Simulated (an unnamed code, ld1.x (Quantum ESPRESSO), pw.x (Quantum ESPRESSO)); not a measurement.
# Equation-of-state test of one TM potential (As)

* Element: As (Z = 33)
* Generator: ld1.x (Quantum ESPRESSO) 7.5
* Type: norm-conserving Troullier–Martins (Kleinman–Bylander form)
* Functional: PBE
* Relativity: scalar-relativistic
* Frozen core: [Ar] 3d10
* Valence charge: 5
* Reference configuration: 4s1.75 4p3.25
* Partial waves: 4p (bound): rc 1.60 bohr; 4s (bound): rc 1.60 bohr
* Local potential: the s channel
* Core correction: a·sin(br)/r model core inside 1.00 bohr

Atomic tests: cutoffs needed: 35 Ry and 50 Ry (the cutoffs (Ry, on a coarse ladder) from which the occupation-weighted sum of valence levels, in a spherical-Bessel basis at the reference potential, stays within 10 and 1 mRy of its value at 400 Ry); ghost test: no extra level below or beside the all-electron valence levels (p, s, d, f tested) (spherical-Bessel basis up to 400 Ry, 20 bohr box); largest excitation error: -82 meV (all-electron minus pseudo) for 4s2 4p0, out of 7 test configurations.

Crystal test: bcc As in pw.x 7.5, no spin, 14³ k-points, Fermi–Dirac smearing 0.01 Ry, cutoffs 60/240 Ry. The reference is all-electron LAPW (unnamed code) with the same functional, mesh and smearing; V0 and B0 come from Birch–Murnaghan fits to the pressures at five volumes. Errors are pseudo minus all-electron; Δ is the rms difference of the E(V) curves that follow from these fits, minima aligned, over ±6 % about the mean V0. Mesh and smearing are coarse, so the numbers serve the comparison and aren't converged zero-temperature values; the lattice is a test structure that the element need not adopt.

```json
{"V (Å³/atom)": "18.145", "P all-electron (GPa)": "4.42", "P pseudo (GPa)": "-3.35"}
{"V (Å³/atom)": "18.622", "P all-electron (GPa)": "1.94", "P pseudo (GPa)": "-5.10"}
{"V (Å³/atom)": "19.100", "P all-electron (GPa)": "-0.22", "P pseudo (GPa)": "-6.66"}
{"V (Å³/atom)": "19.578", "P all-electron (GPa)": "-2.11", "P pseudo (GPa)": "-7.93"}
{"V (Å³/atom)": "20.055", "P all-electron (GPa)": "-3.75", "P pseudo (GPa)": "-9.11"}
```

All-electron: a0 = 3.365 Å (V0 = 19.05 Å³/atom), B0 = 81.7 GPa.

Pseudopotential: mean pressure error (GPa): -6.49. The pressure does not cross zero within the volumes sampled, so no fit is given. This is a poor potential for the solid.

Q: At the middle volume, how do free energy and pressure move when the wave cutoff is lowered (ecutrho kept at four times it)?

A:

| cutoff (Ry) | shift of F (meV/atom) | shift of P (GPa) |
| --- | --- | --- |
| 27 | +108.5 | +8.30 |
| 36 | +52.9 | -4.39 |
| 48 | +24.9 | +2.21 |

Input at the middle volume:

```
&control
  calculation='scf', prefix='x', pseudo_dir='./', outdir='./tmp', tstress=.true., disk_io='none'
/
&system
  ibrav=0, nat=1, ntyp=1, ecutwfc=60, ecutrho=240, nbnd=9,
  occupations='smearing', smearing='fd', degauss=0.01
/
&electrons
  conv_thr=1e-09, mixing_beta=0.4, electron_maxstep=70
/
ATOMIC_SPECIES
As 1.0 As.UPF
CELL_PARAMETERS angstrom
  -1.68393165 1.68393165 1.68393165
  1.68393165 -1.68393165 1.68393165
  1.68393165 1.68393165 -1.68393165
ATOMIC_POSITIONS crystal
As 0.0000 0.0000 0.0000
K_POINTS automatic
14 14 14 0 0 0
```

```bash
pw.x < As.scf.in > As.scf.out
```

Lines of the output:

```
Message from routine setup:
     using ibrav=0 with symmetry is DISCOURAGED, use correct ibrav instead
     lattice parameter (alat)  =       5.5117  a.u.
     unit-cell volume          =     128.8932 (a.u.)^3
     number of electrons       =         5.00
     number of Kohn-Sham states=            9
     kinetic-energy cutoff     =      60.0000  Ry
     charge density cutoff     =     240.0000  Ry
     scf convergence threshold =      1.0E-09
     Exchange-correlation= PBE
     number of k points=   104  Fermi-Dirac smearing, width (Ry)=  0.0100
     iteration #  1     ecut=    60.00 Ry     beta= 0.40
     c_bands:  1 eigenvalues not converged
     total energy              =     -27.66546163 Ry
     estimated scf accuracy    <       0.00060550 Ry
     iteration #  2     ecut=    60.00 Ry     beta= 0.40
     total energy              =     -27.66552319 Ry
     estimated scf accuracy    <       0.00020297 Ry
     iteration #  3     ecut=    60.00 Ry     beta= 0.40
     total energy              =     -27.66553709 Ry
     estimated scf accuracy    <       0.00000334 Ry
     iteration #  4     ecut=    60.00 Ry     beta= 0.40
     total energy              =     -27.66553784 Ry
     estimated scf accuracy    <          2.2E-09 Ry
     iteration #  5     ecut=    60.00 Ry     beta= 0.40
     total energy              =     -27.66553786 Ry
     estimated scf accuracy    <          1.5E-09 Ry
     iteration #  6     ecut=    60.00 Ry     beta= 0.40
     the Fermi energy is     8.7352 ev
!    total energy              =     -27.66553786 Ry
     estimated scf accuracy    <          5.1E-10 Ry
     smearing contrib. (-TS)   =      -0.00232628 Ry
     The total energy is F=E-TS. E is the sum of the following terms:
     one-electron contribution =       5.06043267 Ry
     hartree contribution      =       0.26202148 Ry
     xc contribution           =     -18.69025620 Ry
     ewald contribution        =     -14.29540955 Ry
     convergence has been achieved in   6 iterations
          total   stress  (Ry/bohr**3)                   (kbar)     P=      -66.57
     Message from routine punch:
     Nothing written, as per user request (disk_io='none')
```

The run at the middle volume (104 k-points, 6 iterations) took about 12 s on one core of a shared host (Neoverse-V1, 32 threads, 247 GiB, load 26).
